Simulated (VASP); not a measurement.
Set up this calculation in VASP 6.6.1, as the native input.

```
Task                   : single point
Functional             : PBE
Potentials or basis    : VASP PAW PBE potentials, release 64 (Zr_sv, H)
Cutoff                 : 520 eV
k mesh                 : 16 × 16 × 14
Occupations            : gaussian, width 0.1 eV
Spin                   : no spin polarisation
Dipole correction      : no
Further INCAR settings : ALGO = Fast; EDIFF = 1e-07; NBANDS = 14
```

The structure of ZrH2 lies in POSCAR:

```
ZrH2
1.0
    2.9889490750      0.0000000000      0.0000000000
    0.0000000000      2.9889490750      0.0000000000
    0.0000000000      0.0000000000      3.1359540875
Zr H
1 2
Direct
    0.5000000000      0.5000000000      0.5000000000
    0.0000000000      0.0000000000      0.5000000000
    0.0000000000      0.0000000000      0.0000000000
```

The cell was built by a generator and needn't be a form met in nature.

The cell isn't the ideal one: random cell by space group and Wyckoff sites (P4/mmm, No. 123).

These files were run (other wordings do the same):

INCAR

```
SYSTEM = ZrH2
PREC = Accurate
ENCUT = 520
EDIFF = 1E-7
ISMEAR = 0
SIGMA = 0.1
LREAL = .False.
LASPH = .True.
NELM = 60
ALGO = Fast
ISIF = 2
LWAVE = .False.
LCHARG = .False.
GGA = PE
NBANDS = 14
```

KPOINTS

```
regular mesh
0
Gamma
  16 16 14
  0 0 0
```

Potentials or basis: VASP PAW PBE potentials, release 64 (Zr_sv, H).

Run with:

```console
$ cat potpaw_PBE.64/Zr_sv/POTCAR potpaw_PBE.64/H/POTCAR > POTCAR
$ mpirun -np 1 vasp_std > vasp.out
```

It gave:

* Pressure: 0.0 GPa
* Band gap on the k mesh: none (metal or under the smearing width)

Wall time 2.9 min on 1 thread of AMD EPYC 7R13 Processor (Zen 3) (shared host), peak memory 0.22 GiB.
